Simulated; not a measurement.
Relaxed free-standing sheet of SiSO (a trial structure of the 1T type):

```yaml
crystal:
  lattice:
    - [2.99220, 0.00000, 0.00000]
    - [-1.49610, 2.59132, 0.00000]
    - [0.00000, 0.00000, 32.00000]
  periodic: [true, true, false]
  atoms:
    - { symbol: Si, position: [0.00000, 0.00000, 0.50521] }
    - { symbol: O, position: [0.33333, 0.66667, 0.53255] }
    - { symbol: S, position: [0.66667, 0.33333, 0.46225] }
```

These are results of DFT PBE+D3(BJ), scalar-relativistic, plane waves, PAW, not measurements. Plane waves to 420 eV, a k mesh through Γ of 12×12×1 on the computed 3-atom cell and Gaussian smearing (0.02 eV); no spin polarisation. No periodic images along c.

Task: Give the band gap on the sampled k points.

Result: 1.27 eV.

Task: Estimate the least direct gap.

Result: 1.27 eV (the gap is direct).

Task: Give the ionisation potential from the Kohn-Sham band edge.

Result: 5.69 eV (top face), 5.20 eV (bottom face).

Task: Predict the electron affinity from the Kohn-Sham band edge.

Result: 4.43 eV (top face), 3.94 eV (bottom face).

Task: Estimate the Bader charges (e).

Result: Si1 2.87, O2 -1.54, S3 -1.33.

Timing: the PBE+D3(BJ) single point behind this (3 atoms in its input) took 33 s of wall time on one thread (processor not recorded). The program was a development build.
